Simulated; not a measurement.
Theory: DFT PBE, scalar-relativistic, plane waves, PAW. All cells share a 420 eV cutoff and Γ-centred k meshes spaced at most about 0.3 Å⁻¹ (about 0.25 or finer for metals, 2π included). Cells run with spin keep no moment; the others have no spin polarisation.

All energies are static (0 K, no zero-point motion).

Question: Order these relaxed structures of ScSbTe3 by energy, lowest first, with the energy over the lowest of them.
A. Space group P4/mmm (No. 123), tetragonal, a = 4.009 Å, c = 10.157 Å. Sc has 4 Te at 2.84 Å; around Sb lie 8 Te at 3.28 Å and 4 Sb at 4.01 Å; Te on a site of symmetry 4/mmm is surrounded by 4 Sc at 2.84 Å and 2 Te at 3.42 Å; Te on a site of symmetry 4mm is surrounded by 4 Sb at 3.28 Å and 2 Te at 3.31–3.42 Å.
B. Space group P6/mmm (No. 191), hexagonal, a = 6.508 Å, c = 5.428 Å. Sc has 2 Sb at 2.71 Å; around Sb lie 2 Sc at 2.71 Å and 6 Te at 3.25 Å; around Te lie 4 Te at 3.25 Å and 2 Sb at 3.25 Å.

Answer: A (0 meV/atom), B (377 meV/atom). Both come from invented guesses. The lowest form computed isn't among them: it has space group R3m (No. 160), 39.6 Å³/atom and lies 0.44 eV/atom below the best shown.

Spin–orbit coupling, which can matter for Sb and Te, is left out. Cells relaxed within their symmetry can be saddle points. Some candidate types were left out of the draw beforehand, so a known form may be missing.
